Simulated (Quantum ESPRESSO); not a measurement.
# BN, zinc blende or diamond type, strained in the (001) plane, stepped through biaxial strain in the plane, part 3 of 6

Aim: how the results for BN, zinc blende or diamond type, strained in the (001) plane change with biaxial strain in the plane.

Quantum ESPRESSO 7.5; plane-wave DFT, PBE, GBRV ultrasoft pseudopotentials.

So far. Step 2 (Variable-cell relaxation of the reference):  The last row is no step: it is a fresh SCF in the final cell with a new plane-wave basis, +0 meV from the row before. Step 3 (Relaxing cell and ions, -4 %):  The last row is no step: it is a fresh SCF in the final cell with a new plane-wave basis, -1 meV from the row before.

**5. Complex band structure, -4 %**

Level of this step: complex band structure by pwcond; plane-wave DFT, PBE, GBRV ultrasoft pseudopotentials (Quantum ESPRESSO).

pwcond with ikind = 0 solves for the decaying states at each energy.

Input file m0.cbs.in:

```
&inputcond
  outdir = './out'
  prefixl = 'm0.scf'
  band_file = 'm0.cbs'
  ikind = 0
  ewind = 4.0
  epsproj = 1e-05
  nz1 = 7
  energy0 = 7.05
  denergy = -0.15
/
3
  0.00000000 0.00000000 1.00000000
  0.50000000 0.00000000 1.00000000
  0.50000000 0.50000000 1.00000000
55
```

Launch:

```console
$ OMP_NUM_THREADS=1 mpirun -n 4 pwcond.x -in m0.cbs.in > m0.cbs.out
```

Log:

```text
[banner, memory and clock lines left out]
Program PWCOND v.7.5 starts

          URL

     ./out/m0.scf.save/

     IMPORTANT: XC functional enforced from input :
     Exchange-correlation= PBE
                           (   1   4   3   4   0   0   0)
     Any further DFT definition will be discarded
     Please, verify this is what you really want

     Reading collected, re-writing distributed wavefunctions

===== INPUT FILE containing the left lead =====

     GEOMETRY:

     lattice parameter (alat)  =       4.6484  a.u.
     the volume                =     150.4738 (a.u.)^3
     the cross section         =      21.6080 (a.u.)^2
     l of the unit cell        =       1.4981 (alat)
     number of atoms/cell      =            4
     number of atomic types    =            2

     crystal axes: (cart. coord. in units of alat)
               a(1) = (  1.0000  0.0000  0.0000 )
               a(2) = (  0.0000  1.0000  0.0000 )
               a(3) = (  0.0000  0.0000  1.4981 )

   Cartesian axes

     site n.     atom                  positions (alat units)
          1        B      tau(  1)=(  0.0000  0.0000  1.4981  )
          2        N      tau(  2)=(  0.5000  0.0000  0.3745  )
          3        B      tau(  3)=(  0.5000  0.5000  0.7490  )
          4        N      tau(  4)=(  0.0000  0.5000  1.1236  )

     nr1s                      =           20
     nr2s                      =           20
     nr3s                      =           30
     nr1sx                     =           20
     nr2sx                     =           20
     nr3sx                     =           30
     nr1                       =           24
     nr2                       =           24
     nr3                       =           32
     nr1x                      =           24
     nr2x                      =           24
     nr3x                      =           32

 _______________________________
  Radii of nonlocal spheres:

     type       ibeta     ang. mom.          radius (alat units)
       B          1         0                    0.2691
       B          2         0                    0.2691
       B          3         1                    0.2691
       B          4         1                    0.2691
       N          1         0                    0.2600
       N          2         0                    0.2600
       N          3         1                    0.2600
       N          4         1                    0.2600
----- General information -----

----- Complex band structure calculation -----

     nrx                       =           20
     nry                       =           20
     nz1                       =            7

     energy0               =         7.0E+00
     denergy               =        -1.5E-01
     nenergy               =         55
     ecut2d                =         4.0E+01
     ewind                 =         4.0E+00
     epsproj               =         1.0E-05

     number of k_|| points=    3
                       cryst. coord.
        k(    1) = (   0.0000000   0.0000000), wk =   0.3333333
        k(    2) = (   0.5000000   0.0000000), wk =   0.3333333
        k(    3) = (   0.5000000   0.5000000), wk =   0.3333333
----- Information about left lead -----

     nocros                   =            8
     noins                    =           24
     norb                     =           40
     norbf                    =           40
     nrz                      =           30

      iorb      type   ibeta   ang. mom.   m       position (alat)
        1        1       1        0        1   taunew(   1)=(  0.0000  0.0000  0.0000)
        2        1       2        0        1   taunew(   2)=(  0.0000  0.0000  0.0000)
        3        1       3        1        1   taunew(   3)=(  0.0000  0.0000  0.0000)
        4        1       3        1        2   taunew(   4)=(  0.0000  0.0000  0.0000)
        5        1       3        1        3   taunew(   5)=(  0.0000  0.0000  0.0000)
        6        1       4        1        1   taunew(   6)=(  0.0000  0.0000  0.0000)
        7        1       4        1        2   taunew(   7)=(  0.0000  0.0000  0.0000)
        8        1       4        1        3   taunew(   8)=(  0.0000  0.0000  0.0000)
        9        2       1        0        1   taunew(   9)=(  0.5000  0.0000  0.3745)
       10        2       2        0        1   taunew(  10)=(  0.5000  0.0000  0.3745)
       11        2       3        1        1   taunew(  11)=(  0.5000  0.0000  0.3745)
       12        2       3        1        2   taunew(  12)=(  0.5000  0.0000  0.3745)
       13        2       3        1        3   taunew(  13)=(  0.5000  0.0000  0.3745)
       14        2       4        1        1   taunew(  14)=(  0.5000  0.0000  0.3745)
       15        2       4        1        2   taunew(  15)=(  0.5000  0.0000  0.3745)
       16        2       4        1        3   taunew(  16)=(  0.5000  0.0000  0.3745)
       17        1       1        0        1   taunew(  17)=(  0.5000  0.5000  0.7490)
       18        1       2        0        1   taunew(  18)=(  0.5000  0.5000  0.7490)
       19        1       3        1        1   taunew(  19)=(  0.5000  0.5000  0.7490)
       20        1       3        1        2   taunew(  20)=(  0.5000  0.5000  0.7490)
       21        1       3        1        3   taunew(  21)=(  0.5000  0.5000  0.7490)
       22        1       4        1        1   taunew(  22)=(  0.5000  0.5000  0.7490)
       23        1       4        1        2   taunew(  23)=(  0.5000  0.5000  0.7490)
       24        1       4        1        3   taunew(  24)=(  0.5000  0.5000  0.7490)
       25        2       1        0        1   taunew(  25)=(  0.0000  0.5000  1.1236)
       26        2       2        0        1   taunew(  26)=(  0.0000  0.5000  1.1236)
       27        2       3        1        1   taunew(  27)=(  0.0000  0.5000  1.1236)
       28        2       3        1        2   taunew(  28)=(  0.0000  0.5000  1.1236)
       29        2       3        1        3   taunew(  29)=(  0.0000  0.5000  1.1236)
       30        2       4        1        1   taunew(  30)=(  0.0000  0.5000  1.1236)
       31        2       4        1        2   taunew(  31)=(  0.0000  0.5000  1.1236)
       32        2       4        1        3   taunew(  32)=(  0.0000  0.5000  1.1236)
       33        1       1        0        1   taunew(  33)=(  0.0000  0.0000  1.4981)
       34        1       2        0        1   taunew(  34)=(  0.0000  0.0000  1.4981)
       35        1       3        1        1   taunew(  35)=(  0.0000  0.0000  1.4981)
       36        1       3        1        2   taunew(  36)=(  0.0000  0.0000  1.4981)
       37        1       3        1        3   taunew(  37)=(  0.0000  0.0000  1.4981)
       38        1       4        1        1   taunew(  38)=(  0.0000  0.0000  1.4981)
       39        1       4        1        2   taunew(  39)=(  0.0000  0.0000  1.4981)
       40        1       4        1        3   taunew(  40)=(  0.0000  0.0000  1.4981)
    k slab    z(k)  z(k+1)     crossing(iorb=1,norb)
    1   0.0000 0.0499 0.0499   1111111100000000000000000000000000000000
    2   0.0499 0.0999 0.0499   1111111100000000000000000000000000000000
    3   0.0999 0.1498 0.0499   1111111111111111000000000000000000000000
    4   0.1498 0.1997 0.0499   1111111111111111000000000000000000000000
    5   0.1997 0.2497 0.0499   1111111111111111000000000000000000000000
    6   0.2497 0.2996 0.0499   1111111111111111000000000000000000000000
    7   0.2996 0.3496 0.0499   0000000011111111000000000000000000000000
    8   0.3496 0.3995 0.0499   0000000011111111000000000000000000000000
    9   0.3995 0.4494 0.0499   0000000011111111000000000000000000000000
   10   0.4494 0.4994 0.0499   0000000011111111111111110000000000000000
   11   0.4994 0.5493 0.0499   0000000011111111111111110000000000000000
   12   0.5493 0.5992 0.0499   0000000011111111111111110000000000000000
   13   0.5992 0.6492 0.0499   0000000011111111111111110000000000000000
   14   0.6492 0.6991 0.0499   0000000000000000111111110000000000000000
   15   0.6991 0.7490 0.0499   0000000000000000111111110000000000000000
   16   0.7490 0.7990 0.0499   0000000000000000111111110000000000000000
   17   0.7990 0.8489 0.0499   0000000000000000111111110000000000000000
   18   0.8489 0.8989 0.0499   0000000000000000111111111111111100000000
   19   0.8989 0.9488 0.0499   0000000000000000111111111111111100000000
   20   0.9488 0.9987 0.0499   0000000000000000111111111111111100000000
   21   0.9987 1.0487 0.0499   0000000000000000111111111111111100000000
   22   1.0487 1.0986 0.0499   0000000000000000000000001111111100000000
   23   1.0986 1.1485 0.0499   0000000000000000000000001111111100000000
   24   1.1485 1.1985 0.0499   0000000000000000000000001111111100000000
   25   1.1985 1.2484 0.0499   0000000000000000000000001111111111111111
   26   1.2484 1.2983 0.0499   0000000000000000000000001111111111111111
   27   1.2983 1.3483 0.0499   0000000000000000000000001111111111111111
   28   1.3483 1.3982 0.0499   0000000000000000000000001111111111111111
   29   1.3982 1.4482 0.0499   0000000000000000000000000000000011111111
   30   1.4482 1.4981 0.0499   0000000000000000000000000000000011111111
 ngper, shell number =           69          13
 ngper, n2d =           69          65
---  E-Ef =    7.0500000  k =    0.0000000   0.0000000
---  ie =          1  ik =          1
 Nchannels of the left tip =            1
 Right moving states:
   k1(2pi/a)   k2(2pi/a)   E-Ef (eV)
   0.4664837  -0.0000000   7.0500000
 Left moving states:
   k1(2pi/a)   k2(2pi/a)   E-Ef (eV)
  -0.4664843  -0.0000000   7.0500000

---  E-Ef =    6.9000000  k =    0.0000000   0.0000000
---  ie =          2  ik =          1
 Nchannels of the left tip =            1
 Right moving states:
   k1(2pi/a)   k2(2pi/a)   E-Ef (eV)
   0.4433387  -0.0000000   6.9000000
 Left moving states:
   k1(2pi/a)   k2(2pi/a)   E-Ef (eV)
  -0.4433392  -0.0000000   6.9000000
[... further energies and points left out ...]
---  E-Ef =   -0.9000000  k =    0.5000000   0.5000000
---  ie =         54  ik =          3
 Nchannels of the left tip =            0
 Right moving states:
   k1(2pi/a)   k2(2pi/a)   E-Ef (eV)
 Left moving states:
   k1(2pi/a)   k2(2pi/a)   E-Ef (eV)

---  E-Ef =   -1.0500000  k =    0.5000000   0.5000000
---  ie =         55  ik =          3
 Nchannels of the left tip =            0
 Right moving states:
   k1(2pi/a)   k2(2pi/a)   E-Ef (eV)
 Left moving states:
   k1(2pi/a)   k2(2pi/a)   E-Ef (eV)

Note: The following floating-point exceptions are signalling: IEEE_UNDERFLOW_FLAG
Note: The following floating-point exceptions are signalling: IEEE_UNDERFLOW_FLAG
Note: The following floating-point exceptions are signalling: IEEE_UNDERFLOW_FLAG
Note: The following floating-point exceptions are signalling: IEEE_UNDERFLOW_FLAG
```

It took 13 s on 4 MPI ranks of Arm Neoverse V2, shared host; peak memory 0.22 GiB.

K across = (0, 0) in the cell's reciprocal vectors; values within 0.0025 1/Å of each other count once, columns are sorted by size at each energy, a dash where no further value was kept. The Im kz of the slowest decaying states by energy, zero at the highest filled level of the SCF mesh:

```csv
energy (eV),decay 1 (Å⁻¹),decay 2 (Å⁻¹),decay 3 (Å⁻¹)
-1.05,1.19,2.33,2.51
-0.90,1.18,2.32,2.50
-0.60,0.087,1.15,2.30
-0.45,0.163,1.13,2.29
-0.15,0.251,1.10,2.27
0.00,0.016,0.02,0.284
0.30,0.194,0.338,1.05
0.45,0.234,0.361,1.03
0.75,0.294,0.401,0.998
0.90,0.317,0.419,0.981
1.20,0.356,0.45,0.945
1.35,0.372,0.465,0.927
1.65,0.399,0.491,0.89
1.80,0.411,0.502,0.87
1.95,0.421,0.513,0.851
2.25,0.439,0.533,0.81
2.40,0.447,0.542,0.789
2.70,0.459,0.559,0.745
2.85,0.464,0.566,0.722
3.15,0.473,0.579,0.674
3.30,0.476,0.585,0.648
3.60,0.48,0.593,1.99
3.75,0.482,0.563,0.6
4.05,0.483,0.497,0.608
4.20,0.46,0.482,0.611
4.35,0.419,0.481,0.614
4.65,0.321,0.478,0.619
4.80,0.256,0.476,0.621
5.10,0.469,0.624,1.85
5.25,0.465,0.625,1.84
5.55,0.455,0.626,1.81
5.70,0.45,0.625,1.79
6.00,0.436,0.624,1.76
6.15,0.429,0.623,1.74
6.45,0.412,0.62,1.71
6.60,0.402,0.619,1.69
6.90,0.38,0.614,1.66
7.05,0.368,0.611,1.64
```

K across = (1/2, 0) in the cell's reciprocal vectors; values within 0.0025 1/Å of each other count once, columns are sorted by size at each energy, a dash where no further value was kept. Table of Im kz of the slowest decaying states by energy, zero at the highest filled level of the SCF mesh:

```csv
energy (eV),decay 1 (Å⁻¹),decay 2 (Å⁻¹),decay 3 (Å⁻¹)
-1.05,0.385,0.834,2.24
-0.90,0.399,0.871,2.23
-0.60,0.423,0.928,2.20
-0.45,0.434,0.95,2.18
-0.15,0.454,0.983,-
0.00,0.463,0.997,2.14
0.30,0.48,1.02,2.11
0.45,0.487,1.03,2.09
0.75,0.501,1.04,2.06
0.90,0.508,1.05,2.04
1.20,0.519,1.05,2.01
1.35,0.524,1.06,2.00
1.65,0.533,1.06,1.96
1.80,0.537,1.06,1.95
1.95,0.541,1.06,1.93
2.25,0.547,1.06,1.90
2.40,0.55,1.06,1.88
2.70,0.555,1.06,1.84
2.85,0.557,1.05,1.83
3.15,0.56,1.05,1.79
3.30,0.561,1.05,1.77
3.60,0.562,1.04,1.74
3.75,0.562,1.03,1.72
4.05,0.561,1.02,1.68
4.20,0.56,1.02,1.66
4.35,0.559,1.01,1.65
4.65,0.556,1.00,1.61
4.80,0.554,0.995,1.59
5.10,0.549,0.982,1.55
5.25,0.546,0.974,1.53
5.55,0.538,0.959,1.49
5.70,0.534,0.951,1.47
6.00,0.524,0.934,1.43
6.15,0.518,0.924,1.41
6.45,0.506,0.905,1.36
6.60,0.499,0.895,1.34
6.90,0.483,0.874,1.29
7.05,0.474,0.863,1.27
```

K across = (1/2, 1/2) in the cell's reciprocal vectors; values within 0.0025 1/Å of each other count once, columns are sorted by size at each energy, a dash where no further value was kept. Table of Im kz of the slowest decaying states by energy, zero at the highest filled level of the SCF mesh:

```csv
energy (eV),decay 1 (Å⁻¹),decay 2 (Å⁻¹),decay 3 (Å⁻¹)
-1.05,0.494,0.7,2.96
-0.75,0.49,0.705,2.94
-0.45,0.484,0.709,2.93
-0.15,0.476,0.711,2.91
0.00,0.472,0.712,2.90
0.30,0.462,0.713,2.89
0.60,0.45,0.712,2.87
0.90,0.436,0.71,2.86
1.20,0.421,0.707,2.84
1.50,0.404,0.704,2.83
1.80,0.384,0.699,2.81
1.95,0.373,0.696,2.80
2.25,0.349,0.69,2.79
2.55,0.321,0.682,2.77
2.85,0.289,0.674,2.76
3.15,0.251,0.665,2.74
3.45,0.203,0.654,2.72
3.75,0.136,0.643,2.71
4.05,0.63,2.69,2.88
4.20,0.623,2.68,2.88
4.50,0.609,2.67,2.87
4.80,0.594,2.65,2.86
5.10,0.577,2.63,2.85
5.40,0.559,2.61,2.84
5.70,0.539,2.60,2.83
6.00,0.517,2.58,2.82
6.15,0.506,2.57,2.81
6.45,0.482,2.55,2.80
6.75,0.455,2.53,2.79
7.05,0.425,2.52,2.78
```

(Part 3 of 6 ends here.)

[Logs are printed without paths, hosts, clocks, repeated set-up lines and the standing remarks that a program may print on its own settings, such as how far it seeks lower states.]

[Hosts, paths, dates, database ids (printed as entryN), source tags and the programs' standing remarks are cut or masked in the printed files.]

[Maps of the electrostatic potential energy from the unnamed code leave out the sawtooth potential of an applied field or a dipole correction, so their vacuum need not be flat; planar profiles and work functions include it.]
